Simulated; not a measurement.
Relaxed sheet of LuSeI:

```xyz
3
Lattice="4.0975 0.0000 0.0000 -2.0488 3.5486 0.0000 0.0000 0.0000 32.0000" Properties=species:S:1:pos:R:3 pbc="T T F"
Lu    0.0000    0.0000   16.2410
Se    0.0000    2.3657   17.5563
I     2.0488    1.1829   14.2026
```

Computed with DFT PBE+D3(BJ), scalar-relativistic, plane waves, PAW. Cutoff 420 eV; k points 6×6×1 on the computed 3-atom cell (Γ-centred); Gaussian smearing, width 0.02 eV; no spin polarisation. The sheet is isolated along c (Coulomb cut-off).

Atoms relax at each strain; gaps are the least on the k mesh and, where one was run, the band path; stress is positive in compression. Unstrained, the thickness is 3.354 Å; its gap was read on the k mesh alone and doesn't compare with the rows, so it is left out.

Problem. How does it respond to biaxial strain?

Solution. 
| strain (%) | ΔE (meV/cell) | σxx (N/m) | σyy (N/m) | gap | thickness (Å) |
| --- | --- | --- | --- | --- | --- |
| -4 | 82.2 | 2.46 | 2.46 | 2.37 eV | 3.502 |
| -2 | 19.8 | 1.13 | 1.13 | 2.63 eV | 3.429 |
| +2 | 17.7 | -0.95 | -0.95 | 3.01 eV | 3.277 |
| +4 | 68.7 | -1.76 | -1.76 | 3.16 eV | 3.198 |
| +7 | 200.0 | -2.77 | -2.77 | 3.12 eV | 3.077 |

Spin-orbit coupling is left out, which matters for the bands of heavy elements. The sheet is a generated trial structure of the 1T type, which may not exist.

The stresses at ±2 % give slopes of 52 (xx) and 52 N/m (yy), which are C11 + C12 and C22 + C12 of the sheet. The energy agrees: (ΔE₊ + ΔE₋)/(ε²·A) with A = 14.54 Å² is 103 N/m, against their sum of 104 N/m. Compression by 2 % costs more than stretching (20 against 18 meV), the usual anharmonicity of bonds.

Wall time of the runs with 3 atoms in the input, where recorded: PBE+D3(BJ) cell relaxation, 17 s; PBE+D3(BJ) relaxation (5 runs), 19 to 30 s each. They ran on 4 threads of Arm Neoverse V1. Launch command: `dft run input.yaml --threads 4 --pin off --max-ram 10240MiB --backend cpu --events-out ev --progress --plain --runs-dir out`. The times give a sense of scale, and aren't a controlled comparison. The hosts were shared with other jobs. The program was a development build.
